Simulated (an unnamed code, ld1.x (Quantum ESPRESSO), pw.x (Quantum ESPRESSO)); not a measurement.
**P: does the TM potential hold in the solid?**

```json
{"Element": "phosphorus", "Generator": "ld1.x (Quantum ESPRESSO) 7.5", "Type": "norm-conserving Troullier–Martins (Kleinman–Bylander form)", "Functional": "PBE", "Relativity": "scalar-relativistic", "Frozen core": "[Ne]", "Valence charge": "5", "Reference configuration": "3s2 3p3", "Partial waves": "3s (bound): rc 1.25 bohr; 3p (bound): rc 2.05 bohr; 3d channel at 0.4 Ry: rc 1.60 bohr", "Local potential": "the d channel", "Core correction": "Bessel-smoothed model core, default radius (core density twice the valence density)"}
```

Crystal test: bcc P in pw.x 7.5, no spin, 15³ k-points, Fermi–Dirac smearing 0.01 Ry, cutoffs 120/480 Ry. The reference is all-electron LAPW (unnamed code) with the same functional, mesh and smearing; V0 and B0 come from Birch–Murnaghan fits to the pressures at five volumes. Errors are pseudo minus all-electron; Δ is the rms difference of the E(V) curves that follow from these fits, minima aligned, over ±6 % about the mean V0. Mesh and smearing are coarse, so the numbers serve the comparison and aren't converged zero-temperature values; the lattice is a test structure that the element need not adopt.

All-electron: a0 = 3.052 Å (V0 = 14.22 Å³/atom), B0 = 95.6 GPa.

Problem. How far does the potential miss the all-electron equation of state?

Solution. mean pressure error (GPa): -0.70; a0 (Å): 3.045; a0 error (%): -0.25; B0 error (%): +1.1; Δ (meV/atom): 2.2.

```tsv
V (Å³/atom)	P all-electron (GPa)	P pseudo (GPa)
13.593	4.70	3.92
13.950	1.90	1.17
14.308	-0.58	-1.27
14.666	-2.78	-3.44
15.023	-4.74	-5.36
```

Problem. At the middle volume, how do free energy and pressure move when the wave cutoff is lowered (ecutrho kept at four times it)?

Solution.

| cutoff (Ry) | shift of F (meV/atom) | shift of P (GPa) |
| --- | --- | --- |
| 54 | +45.0 | -0.49 |
| 72 | +36.6 | -0.69 |
| 96 | +5.0 | -0.52 |

The run at the middle volume (120 k-points, 6 iterations) took about 24 s on one core of a shared host (Neoverse-V1, 32 threads, 247 GiB, load 23).
